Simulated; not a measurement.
**EuMg (CsCl-type structure)**

Level of theory: DFT, PBE+U (U_eff = 6 eV on Eu 4f), scalar-relativistic, collinear spin; plane waves to 420 eV with PAW datasets, Γ-centred 8×8×4 mesh, 0.05 eV Gaussian smearing. The datasets are the program's generated set soft_2.

```
CELL_PARAMETERS angstrom
4.07061 0.00000 0.00000
0.00000 4.07061 4.07061
0.00000 0.00000 8.14122
ATOMIC_POSITIONS crystal
Eu 0.00000 0.00000 0.00000
Mg 0.50000 0.50000 0.00000
Eu 0.00000 0.00000 0.50000
Mg 0.50000 0.50000 0.50000
```

This is a trial structure made by placing the elements on a prototype's sites, so it needn't be the stable form.

Magnetic state: antiferromagnetic, site spin moments Eu 7.06, -7.06 μB.

The run above is the reference. The same cell was run again with other input settings; several of them aren't fit for production, so the rows show the settings' effect and aren't properties of the material.

| keys changed | outcome | ΔE (meV/atom) | P (GPa) | gap on the mesh (eV) | cell moment (μB) | largest force component (eV/Å) | SCF iterations | rough core-seconds | new warnings |
| --- | --- | --- | --- | --- | --- | --- | --- | --- | --- |
| none (reference) | converged | 0.0 | 0.0 | metal | 0.00 | 0.000 | – | – | – |
| scf.convergence.dr2_threshold: 1e-09 | converged | 0.0 | 0.0 | metal | 0.00 | 0.000 | 16 | 90 | stress scf threshold loose |
| accuracy: "high" | converged | 0.0 | 0.0 | metal | 0.00 | 0.000 | 18 | 90 | – |

These changes also left energy (to 0.1 meV/atom), pressure, gap, moment and forces as in the reference: basis.ecutrho_ratio: 4 → 6 | basis.xc_grid: 4.

ΔE is the energy with the smearing extrapolated to zero. It is left out where the change alters the Hamiltonian or the spin treatment. The varied runs start from atomic densities (corrected by the program's trained start where that serves), with the default search for lower states unless a row changes it, while the reference went on from a saved state, so a magnet may end in another state whatever the setting.

Q: What happens with these changes: hamiltonian.pseudopotentials: {"kind": "paw", "source": "jth"}; accuracy: "medium"?

A: outcome converged, P (GPa) -0.2, gap on the mesh (eV) metal, cell moment (μB) 0.00, largest force component (eV/Å) 0.000, SCF iterations 17, rough core-seconds 100, new warnings cutoff below recommended; radial quadrature taken.

Other pseudopotential files need their own cutoff; where it is too low, pressure and moments show the cutoff and not the files.

3 further runs (cut off, refused for memory, with changed atoms or starts, or in doubt) are left out.

Of the reference: No spin–orbit coupling, a notable omission for heavy elements. The run wasn't fully tested for a lower electronic state. Site moments are of spin, integrated over atomic spheres.

Hardware for the timed runs behind this: 2 threads of Arm Neoverse V1. The hosts were shared with other jobs. The program was a development build.
